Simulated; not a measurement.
Input

```yaml
crystal:
  lattice:
    - [3.589589065, 0.0, 0.0]
    - [-1.7947945325, 3.1086753194, 0.0]
    - [0.0, 0.0, 5.8455822948]
  atoms:
    - { symbol: Ho, position: [0.3333333333, 0.6666666667, 0.25], spin: 4.118 }
    - { symbol: Ho, position: [0.6666666667, 0.3333333333, 0.75], spin: -4.13 }
hamiltonian:
  xc: r2scan
  pseudopotentials:
    kind: paw
    paw:
      Ho: "pseudopotentials/Ho.paw"
basis:
  ecutwfc: 500
  fft_grid_basis: typed
kpoints:
  mp_grid: { grid: [13, 13, 7], shift: [0, 0, 0] }
magnetization:
  spin_polarized: true
scf:
  occupations: { method: fermi_dirac, width: 0.05 }
```

Terminal output

```
Warning: where an SCF of this run starts from atoms to list the orders of its open shells, Ho (site 0, from 0) starts with 3.52 μB on its 4f shell and 0.52 μB on its 5d shell, in the place of the 4.12 μB that the deck gives it: its open shells can hold no more by Hund's first rule. To start from spheres of the given moment, type scf.initial_density.shell_occupations: []
Warning: where an SCF of this run starts from atoms to list the orders of its open shells, Ho (site 1, from 0) starts with -3.52 μB on its 4f shell and -0.52 μB on its 5d shell, in the place of the -4.13 μB that the deck gives it: its open shells can hold no more by Hund's first rule. To start from spheres of the given moment, type scf.initial_density.shell_occupations: []
Engine: dft, x86_64-unknown-linux-gnu
Pseudopotentials: kind: paw
Pseudopotential: Ho, paw, valence charge 21, recommended cutoff 500 eV (meta_gga) 
Functional definition: r2SCAN
  parameter k0 = 0.174
  parameter k1 = 0.065
  parameter a1 = 4.9479
  exchange = r2scan_x(k0 = k0, k1 = k1, a1 = a1)
  correlation = r2scan_c
Crystal: 2 atoms, lattice volume = 65.230 Å³
Basis set: ecut = 500 eV, 1677 PW (Γ), exchange–correlation on 108×108×180 points (64 copies of the dense FFT grid, shifted against one another)
Bands: 31, of which v1, the nominal top of the filled ones, is band 21 counted from 1 (20 counted from 0)
Symmetry: 12 space group operations
Space group: P-6m2 (ITA 187), of the structure as read, at distance tolerance 4.0e-5 Å
Magnetic group: BNS 187.209 (UNI 1439), of the structure as read, at distance tolerance 4.0e-5 Å
k-points: 84 of 1183 (time reversal used)
Non-local potential: Ho, projectors of the file, l = 0: 3, l = 1: 2, l = 2: 2, l = 3: 3
PAW form: soft (Blöchl's): semilocal exchange-correlation on the pseudo side does not see the compensation charge
PAW frozen core: Ho, regenerated for the run's functional (the file was generated under x = pbe(κ = 0.804, μ = 0.2195149727645171), c = pbe(β = 0.06672455060314922))
PAW one-centre angular grid: Ho, 2702 points (default); XC on 160 Gauss nodes
Initial density: superposition of atomic densities (chi_scale 0.1, normalization cell)
Starting moments: Σ|m| = 8.248 μB on 2 of 2 sites
Initial wavefunctions: pseudopotential atomic-orbital guess
Functional: x = r2scan, c = r2scan; τ floored in thin density (d = 2e-4 eV/Å³)
iter 1 solved again at ethr=8.28e-4 eV; its pass at ethr=3.10e-3 eV (dr2=3.48e-1 eV) is discarded
SCF iter   1: F=—  HF=-22659.191068 eV  |F-HF|=—  |Δ(HF+E_count)|=         —  Δρ=2.20e-2 (↑2.20e-2 ↓2.20e-2)  dr2=3.34e-1  dr2_τ=9.53e-3  dr2_m=1.75e-1  M=-0.000 μB ∫|m|=7.582 μB  β_m=0.30  ethr=8.28e-4  ⟨swp⟩=2.9  Hψ=30725  notcnv=0
Mixer restart at iter 1: flushing history
...
iter 1 solved again at ethr=1.43e-11 eV; its pass at ethr=3.10e-3 eV (dr2=6.02e-9 eV) is discarded
SCF iter   1: F=-22663.826547 eV  HF=-22663.826547 eV  |F-HF|=6.13e-9  |Δ(HF+E_count)|=         —  Δρ=2.04e-6 (↑2.04e-6 ↓1.54e-6)  dr2=6.01e-9  dr2_τ=2.11e-12  dr2_m=9.41e-10  M=-0.003 μB ∫|m|=8.880 μB  β_m=1.20  ethr=1.43e-11  ⟨swp⟩=1.1  Hψ=54664  notcnv=0
spin=Collinear: Kerker preconditioning applied to the charge; magnetization (m = ρ↑ − ρ↓) channel mixes plain (no charge-response kernel on spin).
SCF iter   2: F=-22663.826546 eV  HF=-22663.826547 eV  |F-HF|=2.59e-7  |Δ(HF+E_count)|=   3.71e-9  Δρ=1.36e-5 (↑1.36e-5 ↓1.31e-5)  dr2=2.42e-7  dr2_τ=6.28e-11  dr2_m=5.74e-8  M=-0.004 μB ∫|m|=8.880 μB  β_m=1.20  ethr=1.43e-11  ⟨swp⟩=5.6  Hψ=38496  notcnv=0  κ⁻¹=1.0e0(r=1)
SCF iter   3: F=-22663.826547 eV  HF=-22663.826547 eV  |F-HF|=1.85e-9  |Δ(HF+E_count)|=   3.81e-9  Δρ=1.24e-6 (↑8.21e-7 ↓1.24e-6)  dr2=1.81e-9  dr2_τ=5.98e-13  dr2_m=3.81e-10  M=-0.003 μB ∫|m|=8.880 μB  ethr=1.43e-11  ⟨swp⟩=1.2  Hψ=30536  notcnv=0
SCF 3 converged in 3 iterations: F = -22663.826547 eV  dr2 = 1.81e-9
SCF converged after 3 iterations
Magnetization: -0.0035 μB (20.9983 up, 21.0017 down)
Absolute magnetization: 8.8730 μB (∫|ρ↑−ρ↓|, with the PAW one-centre terms)
Spin contamination: 4.3053 ħ² per cell (⟨S²⟩ above its minimum at these occupations)
Per-site moments (μB) at R_I (Å): [(4.074412102824822, 1.477979957807852), (-4.077929095948603, 1.477979957807852)]
Free energy (F): -22663.826547 eV
Harris-Foulkes:  -22663.826547 eV  (|F-HF|=1.85e-9)
Internal energy: -22663.773661 eV  (E = F + TS)
E sigma→0 (E₀):  -22663.800104 eV
Entropy (-TS):   -0.052886 eV (-26.443 meV/atom)
Fermi energy:    12.067080 eV
--- Per-component energies (eV) ---
  E_band       = -66.093390
  E_kinetic    = 741.968885
  E_local      = -7808.729747  (includes V_loc(G=0)·N_el)
  E_nonlocal   = 1226.472547
  E_hartree    = 3317.662196
  E_xc         = -376.138322
  E_vxc        = -499.633480  (∫ρ·V_xc dr)
  E_paw        = -14025.776478  (= ΣΔE_a)
  E_vpaw       = -389.702483  (= ΣTr[D̂ρ^β])
  E_aug_tail   = 0.000045  (compensation charges beyond the density's cutoff)
  E_vtau       = 28.205888  (kinetic-family band-sum trace: ∫τ·v_τ [+ j·A + Jᵃ·Aᵃ] dr)
  E_ewald      = -5740.360329
  E_core_change = 1.127542  (= ΣΔE_core)
  E_smearing   = -0.052886  (= −TS)
  E_closure    = -0.000000  (closes the sum)
  Σ components = -22663.826547   (vs F -22663.826547, Δ=0.00e0)
--- Band table (eV; the first three rows and the last of 392) ---
  k-point 0 ↑: bands = ["-38.7119", "-36.6385", "-12.8235", "-12.7852", "-12.7393", "-11.3528", "-11.1575", "-11.1215", "6.6120", "6.8071", "7.0084", "7.1945", "7.2882", "8.1400", "8.4059", "8.4559", "9.7899", "10.0951", "10.1546", "10.1976", "12.1309", "12.7455", "12.7666", "12.9574", "13.9738", "14.1730", "14.2128", "14.5731", "15.3167", "15.3588", "15.8562"]
  k-point 1 ↑: bands = ["-38.7119", "-36.6386", "-12.8134", "-12.7850", "-12.7392", "-11.3665", "-11.1577", "-11.1217", "6.6941", "6.8605", "7.0086", "7.1940", "7.2885", "8.1400", "8.4060", "8.4560", "9.7900", "10.0302", "10.0958", "10.1551", "12.1331", "12.7197", "12.7558", "12.9706", "13.9365", "14.1231", "14.1622", "14.4766", "15.1720", "15.2126", "16.0897"]
  k-point 2 ↑: bands = ["-38.7118", "-36.6387", "-12.7899", "-12.7847", "-12.7388", "-11.3980", "-11.1581", "-11.1221", "6.7470", "7.0091", "7.1760", "7.2040", "7.2890", "8.1400", "8.4062", "8.4561", "9.5474", "9.7902", "10.0973", "10.1563", "12.1379", "12.7457", "12.7720", "12.9847", "13.7684", "14.0417", "14.0806", "14.2977", "14.9239", "14.9636", "16.5916"]
  k-point 195 ↓: bands = ["-38.6981", "-36.5988", "-13.1585", "-12.9075", "-12.7277", "-11.4595", "-11.3307", "-11.3103", "6.8156", "7.0049", "7.2153", "7.2529", "8.0236", "8.3373", "8.4199", "9.7100", "10.0744", "10.1025", "10.3032", "10.7169", "11.7009", "12.2155", "12.6038", "12.8704", "13.2523", "13.4373", "13.6694", "14.1418", "14.9306", "15.6018", "17.5727"]
Error: SIGTERM received: cancelled ahead of the end of the searches for a lower state and the checks behind the self-consistent cycle: the result that stood is reported, with what was made of it, and may lie above the state on which the run would have ended. A resume of goes on from the state saved last, or from a result that was left at `state.next`, and makes the searches and checks that nothing else bars: give the resume the same folder of runs
Name the folder of runs with --runs-dir
```

The calculation hadn't finished when its time ran out.

With an open f shell the SCF can settle in more than one state.

The run behind this (2 atoms in its input) was stopped at its time limit after 46 min of wall time on 4 threads (processor not recorded). The program was a development build.
